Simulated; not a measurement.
# VClO: single run

Input:

```yaml
crystal:
  lattice:
    - [3.771875, -0.055516, 0.011848]
    - [-0.048466, 3.300938, -0.023814]
    - [0.024792, -0.057082, 8.012276]
  atoms:
    - { symbol: V, position: [0.026103, 0.479448, 0.126371], spin: 1.9 }
    - { symbol: V, position: [0.487294, 0.980292, 0.894362], spin: 1.7 }
    - { symbol: Cl, position: [0.9803, 0.047292, 0.32737] }
    - { symbol: Cl, position: [0.471966, 0.511051, 0.688614] }
    - { symbol: O, position: [0.989099, 0.008111, 0.937091] }
    - { symbol: O, position: [0.526161, 0.475255, 0.055372] }
kpoints:
  mp_grid: { grid: [5, 6, 3], shift: [0.5, 0.0, 0.0] }
magnetization:
  spin_polarized: true
scf:
  occupations: { method: fermi_dirac }
  lower_state_search: light
hamiltonian:
  pseudopotentials: { kind: paw }
  xc: pbe
  hubbard:
    projectors: all-electron-ortho-atomic
    sites: [{ species: V, l: d, u_eff: 1.07 }]
total_charge: -1
basis:
  ecutwfc: 420
output:
  forces: true
  stress: true
  eigenvalues: true
  write_density: true
  write_potential: true
  elf: true
  volumetric_format: npy
```

Launch command:

```bash
dft run input.yaml --threads 1 --pin off --max-ram 2560MiB --backend cpu --events-out ev --progress --plain --runs-dir out
```

Origin of the cell: a strained cell with displaced atoms, so it need not be a known compound.

The smearing width isn't typed, so it takes its default of 0.1 eV.

Output (shortened):

```
V: projections on atomic orbitals take those of the free atom [Ne] 3s2 3p6 3d3 4s2, of charge +0.00 (hamiltonian.pseudopotentials.projection_atoms); the dataset's partial waves leave at most […]
Cl: projections on atomic orbitals take those of the free atom [Ne] 3s2 3p5, of charge +0.00 (hamiltonian.pseudopotentials.projection_atoms); the dataset's partial waves leave at most 2.1e-7 […]
O: projections on atomic orbitals take those of the free atom [He] 2s2 2p4, of charge +0.00 (hamiltonian.pseudopotentials.projection_atoms); the dataset's partial waves leave at most 1.9e-8 o […]
Pseudopotentials: kind: paw
Pseudopotential: V, paw, valence charge 13, recommended cutoff 420 eV (normal), V.paw
Pseudopotential: Cl, paw, valence charge 7, recommended cutoff 420 eV (normal), Cl.paw
Pseudopotential: O, paw, valence charge 6, recommended cutoff 420 eV (normal), O.paw
Functional definition: PBE
  exchange = pbe_x(kappa = kappa, mu = beta*pi^2/3)
  correlation = pbe_c(beta = beta)
Crystal: 6 atoms, lattice volume = 99.731 Å³
Basis set: ecut = 420 eV, 1977 PW (Γ), exchange–correlation on 54×48×108 points (8 copies of the dense FFT grid, shifted against one another)
[… 12 lines left out …]
Initial density: superposition of atomic densities (chi_scale 0.1, normalization cell, long waves kept (reshape's long-wave potential 0.55 eV rms))
Starting moments: Σ|m| = 3.6 μB on 2 of 6 sites
Functional: x = pbe(κ = 0.804, μ = 0.219515), c = pbe(β = 0.066725)
SCF iter   1: F=—  HF=-9114.969786 eV  Δρ=6.89e-2  dr2=1.36e1  dr2_m=8.46e-1  M=4.843 μB ∫|m|=5.017 μB
SCF iter   2: F=—  HF=-9114.519251 eV  Δρ=3.98e-2  dr2=4.48e0  dr2_m=3.44e-1  M=5.000 μB ∫|m|=5.186 μB
SCF iter   3: F=—  HF=-9114.628926 eV  Δρ=2.09e-2  dr2=2.48e0  dr2_m=3.77e-2  M=5.000 μB ∫|m|=5.193 μB
SCF iter   4: F=—  HF=-9114.595943 eV  Δρ=1.05e-2  dr2=8.48e-1  dr2_m=2.43e-2  M=5.000 μB ∫|m|=5.190 μB  defer=21
SCF iter   5: F=—  HF=-9114.555681 eV  Δρ=1.14e-2  dr2=2.86e-1  dr2_m=4.27e-2  M=5.000 μB ∫|m|=5.173 μB  defer=24
SCF iter   6: F=—  HF=-9114.579014 eV  Δρ=1.00e-2  dr2=3.52e-1  dr2_m=9.17e-3  M=5.000 μB ∫|m|=5.187 μB  defer=42
SCF iter   7: F=—  HF=-9114.581277 eV  Δρ=4.15e-3  dr2=3.73e-2  dr2_m=5.15e-3  M=5.000 μB ∫|m|=5.179 μB  defer=42
SCF iter   8: F=—  HF=-9114.597842 eV  Δρ=4.12e-3  dr2=3.00e-2  dr2_m=8.06e-3  M=5.000 μB ∫|m|=5.178 μB  defer=42
SCF iter   9: F=—  HF=-9114.615588 eV  Δρ=1.88e-3  dr2=2.21e-2  dr2_m=5.68e-4  M=5.000 μB ∫|m|=5.181 μB  defer=42
SCF iter  10: F=—  HF=-9114.620928 eV  Δρ=1.33e-3  dr2=1.03e-2  dr2_m=3.28e-4  M=5.000 μB ∫|m|=5.180 μB  defer=42
SCF iter  11: F=—  HF=-9114.621609 eV  Δρ=9.40e-4  dr2=3.29e-3  dr2_m=1.36e-4  M=5.000 μB ∫|m|=5.179 μB  defer=42
SCF iter  12: F=—  HF=-9114.621433 eV  Δρ=7.75e-4  dr2=1.55e-3  dr2_m=9.69e-5  M=5.000 μB ∫|m|=5.182 μB  defer=42
SCF iter  13: F=—  HF=-9114.621251 eV  Δρ=3.93e-4  dr2=4.05e-4  dr2_m=3.02e-5  M=5.000 μB ∫|m|=5.181 μB  defer=42
SCF iter  14: F=—  HF=-9114.621220 eV  Δρ=1.18e-4  dr2=2.05e-5  dr2_m=2.73e-6  M=5.000 μB ∫|m|=5.181 μB  defer=42
SCF iter  15: F=—  HF=-9114.621227 eV  Δρ=7.62e-5  dr2=1.17e-5  dr2_m=9.03e-7  M=5.000 μB ∫|m|=5.181 μB  defer=42
SCF iter  16: F=—  HF=-9114.621228 eV  Δρ=4.56e-5  dr2=5.09e-6  dr2_m=9.74e-8  M=5.000 μB ∫|m|=5.181 μB  defer=42
SCF iter  17: F=—  HF=-9114.621227 eV  Δρ=1.32e-5  dr2=2.46e-7  dr2_m=2.88e-8  M=5.000 μB ∫|m|=5.181 μB  defer=42
SCF iter  18: F=—  HF=-9114.621227 eV  Δρ=1.72e-5  dr2=5.32e-7  dr2_m=6.07e-8  M=5.000 μB ∫|m|=5.181 μB
SCF iter  19: F=-9114.621227 eV  HF=-9114.621227 eV  Δρ=2.40e-6  dr2=8.70e-9  dr2_m=1.33e-9  M=5.000 μB ∫|m|=5.181 μB
SCF 1 converged in 19 iterations: F = -9114.621227 eV  dr2 = 8.70e-9
SCF converged after 19 iterations
Magnetization: 5.0000 μB (29.0000 up, 24.0000 down)
Absolute magnetization: 5.1812 μB (∫|ρ↑−ρ↓|, with the PAW one-centre terms)
Spin contamination: 0.0345 ħ² per cell (⟨S²⟩ above its minimum at these occupations)
Per-site moments (μB) at R_I (Å): [(1.859377, 0.811474), (1.683099, 0.789015), (0.013985, 0.894959), (0.017374, 0.926374), (-0.029615, 0.789015), (0.005016, 0.811474)]
Free energy (F): -9114.621227 eV
Harris-Foulkes:  -9114.621227 eV  (|F-HF|=1.86e-9)
Internal energy: -9114.543810 eV  (E = F + TS)
E sigma→0 (E₀):  -9114.582519 eV
Entropy (-TS):   -0.077417 eV (-12.903 meV/atom)
Fermi energy:    8.539422 eV
--- Per-component energies (eV) ---
  E_band       = -548.894495
  E_kinetic    = 1364.743574
  E_local      = -6648.403373  (includes V_loc(G=0)·N_el)
  E_nonlocal   = 74.106608
  E_hartree    = 2954.076396
  E_xc         = -631.301888
  E_vxc        = -774.269870  (∫ρ·V_xc dr)
  E_hubbard    = 1.321837  (on-site DFT+U / exact-exchange correction)
  E_vhub       = -1.281125  (the Hubbard potential's part of the band-sum identity)
  E_paw        = -3868.884209  (= ΣΔE_a)
  E_vpaw       = -471.950238  (= ΣTr[D̂ρ^β])
  E_aug_tail   = 0.005715  (compensation charges beyond the density's cutoff)
  E_ewald      = -2360.208470
  E_smearing   = -0.077417  (= −TS)
  E_deformation_potential = -13.833722  (in the stress; not in F)
  Σ components = -9114.621227   (vs F -9114.621227, Δ=0.00e0)
--- Forces (eV/Å), atoms counted from 1 ---
  atom   1  V     -0.432830     1.558952    -2.228168
  atom   2  V      0.397806     0.589970     1.295578
  atom   3  Cl     0.039313    -1.636014     1.772716
  atom   4  Cl     0.051164    -0.950753    -1.539198
  atom   5  O      0.629766    -0.169077     0.529540
  atom   6  O     -0.685220     0.606945     0.169607
  max |Σ_I F_I| component: 7.50e-5 eV/Å
--- Stress (GPa, compression-positive) ---
        6.807534       0.911246      -2.199877
        0.911238       6.092070      -0.583349
       -2.199881      -0.583353       5.857397
  P = ⅓ Tr σ = 6.2523 GPa (62.523 kbar)
Occupation matrices written to <dir>
```

Caveats: charged cell with a uniform background, whose pressure depends on convention; one start, so the magnetic state may not be the lowest; the k mesh is coarse if the cell is a metal.

Time: 26 s on 1 thread of AMD EPYC 9R45 96-Core Processor (Zen 5) (shared host), peak memory 0.62 GiB, from the program's own first density.
